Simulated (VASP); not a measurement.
AlAs:

```
Al As
1.0
     4.25425    0.00000    0.00000
    -2.12713    3.68429    0.00000
     0.00000    0.00000    5.74250
Al As
2 2
Cartesian
  0.0000 2.4562 1.4356
  2.1271 1.2281 4.3069
  2.1271 1.2281 1.4356
  0.0000 2.4562 4.3069
```

The cell was built by a generator and needn't be a form met in nature.

| Item | Value |
| --- | --- |
| Program | VASP 6.6.1 |
| Task | relaxation of cell and atoms |
| Functional | r2SCAN |
| Potentials or basis | VASP PAW PBE potentials, release 64 (Al, As) |
| Cutoff | 600 eV |
| k mesh | 6 × 6 × 4 |
| Occupations | fermi-dirac, width 0.02 eV |
| Spin | no spin polarisation |

At the start: pressure -2.0 GPa; volume 22.50 Å³/atom.

Task: Where does the relaxation end?

Result: Over 6 steps the energy falls by 4.3 meV/atom and the volume is 21.97 Å³/atom (-2.3 %); space group P6_3/mmc (No. 194, to 0.05 Å).

The path:
```csv
step,energy change (eV),largest force (eV/Å),pressure (GPa),volume (Å³)
1,0.0000,0.0000,-1.96,90.01
2,-0.0115,0.0000,1.30,86.47
3,-0.0169,0.0000,0.06,87.71
4,-0.0169,0.0000,0.03,87.75
5,-0.0171,0.0000,0.00,87.83
6,-0.0171,0.0000,-0.03,87.90
```

Final structure:
```
Al As
1.0
     4.20544    0.00000    0.00000
    -2.10272    3.64202    0.00000
     0.00000    0.00000    5.73897
Al As
2 2
Cartesian
  0.0000 2.4280 1.4347
  2.1027 1.2140 4.3042
  2.1027 1.2140 1.4347
  0.0000 2.4280 4.3042
```

Caveat: the PAW data sets were made with another functional, which shifts forces and pressure a little.

Cost: the r2SCAN cell relaxation behind this (4 atoms in its input) needed 4.4 min on one MPI rank of Intel Xeon Platinum 8375C (Ice Lake). Command: `mpirun -np 1 vasp_std > vasp.out`. The host was shared, so the time is rough.
